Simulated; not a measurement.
# WSSe: the cell at several levels of theory, part 2 of 2

The system is WSSe (Janus 1T monolayer), a generated structure that needn't be the ground state.

Plane waves. The steps go on from the part before.

### 3 Relaxation with r2SCAN

The cell of step 2 is the starting point.

input.yaml reads:

```yaml
crystal:
  lattice:
    - [3.2725412348, 0.0, 0.0]
    - [-1.6362706174, 2.8341038443, 0.0]
    - [0.0, 0.0, 30.5333788144]
  atoms:
    - { symbol: W, position: [0.0, 0.0, 0.297082862] }
    - { symbol: S, position: [0.3333333333, 0.6666666667, 0.3470157203] }
    - { symbol: Se, position: [0.6666666667, 0.3333333333, 0.2401795764] }
  periodic: [true, true, false]
kpoints:
  mp_grid: { grid: [12, 12, 1] }
hamiltonian:
  xc: r2scan
scf:
  occupations: { method: fermi_dirac, width: 0.02 }
relax:
  f_tol: 0.005
  cell: {}
```

Launch:

```console
$ dft run input.yaml --threads 4 --pin off --max-ram 7372MiB --backend cpu --events-out ev --progress --plain --runs-dir out
```

What it wrote, cut to the lines that bear on the results:

```text
Warning: RAYON_NUM_THREADS=4 ignored (pool sized by the plan → 4); use --threads N
[...]
Pseudopotentials: kind: paw
Pseudopotential: W, paw, valence charge 14, recommended cutoff 500 eV (meta_gga), W.paw
Pseudopotential: S, paw, valence charge 6, recommended cutoff 500 eV (meta_gga), S.paw
Pseudopotential: Se, paw, valence charge 16, recommended cutoff 500 eV (meta_gga), Se.paw
Functional definition: r2SCAN
[...]
Crystal: 3 atoms, lattice volume = 283.189 Å³
Basis set: ecut = 500 eV, 7065 PW (Γ), exchange–correlation on 96×96×900 points (64 copies of the dense FFT grid, shifted against one another)
Bands: 22, of which v1, the nominal top of the filled ones, is band 18 counted from 1 (17 counted from 0)
Symmetry: 6 space group operations
Space group: P3m1 (ITA 156), of the structure as read, at distance tolerance 6.6e-5 Å
k-points: 19 of 144 (time reversal used)
[...]
  atom   2  S      0.00000000    -0.00000000    -0.00011896
  atom   3  Se    -0.00000000    -0.00000000    -0.00002858
[...]
--- 2D stress c σ (N/m, compression-positive) ---
       -0.000812       0.000000      -0.000000
        0.000000      -0.000812      -0.000000
       -0.000000      -0.000000      -0.000000
  P = ½ c Tr σ = -0.0008 N/m
--- Relaxed structure (5 steps of the walk, 5 accepted, 1 SCFs on fresh bases) ---
  F+E_penalty+E_count = -16782.55064856 eV   max|allowed force component| = 1.480e-4 eV/Å   (the final SCF, on the basis selected at the relaxed cell)
  cell:  # Å, volume = 281.5104 Å³
    - [3.26283013441609, -3.593829086866467e-19, -9.667119515077278e-82]
    - [-1.631415067208045, 2.8256937846377284, -6.757718444249292e-82]
    - [-9.019590618370093e-81, -1.2487929438155285e-80, 30.5333788144]
  atoms:
    - { symbol: W, position: [3.481634781082514e-20, 1.0570858335498868e-34, 0.29718369542028655] }
    - { symbol: S, position: [0.3333333333333333, 0.6666666666666666, 0.346557344889601] }
    - { symbol: Se, position: [0.6666666666666666, 0.3333333333333333, 0.2405371183901124] }
```

It took 32 s on 4 threads of Arm Neoverse V2, shared host; peak memory 1 GiB.

Step by step:

| step | energy change (meV/atom) | largest force (eV/Å) | area (Å²/atom) |
| --- | --- | --- | --- |
| 1 | 0.0 | 0.3290 | 3.092 |
| 2 | -0.9 | 0.2615 | 3.074 |
| 3 | -1.9 | 0.0283 | 3.075 |
| 4 | -1.9 | 0.0062 | 3.074 |
| 5 | -1.9 | 0.0001 | 3.073 |
| 6 | -1.9 | 0.0001 | 3.073 |

The table lists every geometry solved, with passes on a fresh basis, whose energies don't compare exactly with the rows above.

|  | before | after | change |
| --- | --- | --- | --- |
| a (Å) | 3.273 | 3.263 | -0.30 % |
| area (Å²/atom) | 3.092 | 3.073 | -0.59 % |
| shortest distance (Å) | 2.428 | 2.413 | -0.62 % |
| thickness (Å) | 3.262 | 3.237 | -0.025 Å |

### 4 The cells side by side

What follows sums up all 2 parts.

```
 level  a (Å)  area (Å²/atom)  SCF geometries
   PBE  3.273           3.092              11
r2SCAN  3.263           3.073               6
```

From the start to the first minimum the area moved by -37.6 %. r2SCAN gives the smallest cell and PBE the largest; they differ by 0.6 % in area, a mean of 0.3 % in length. The meshes differ: PBE 6×6×1, r2SCAN 12×12×1.
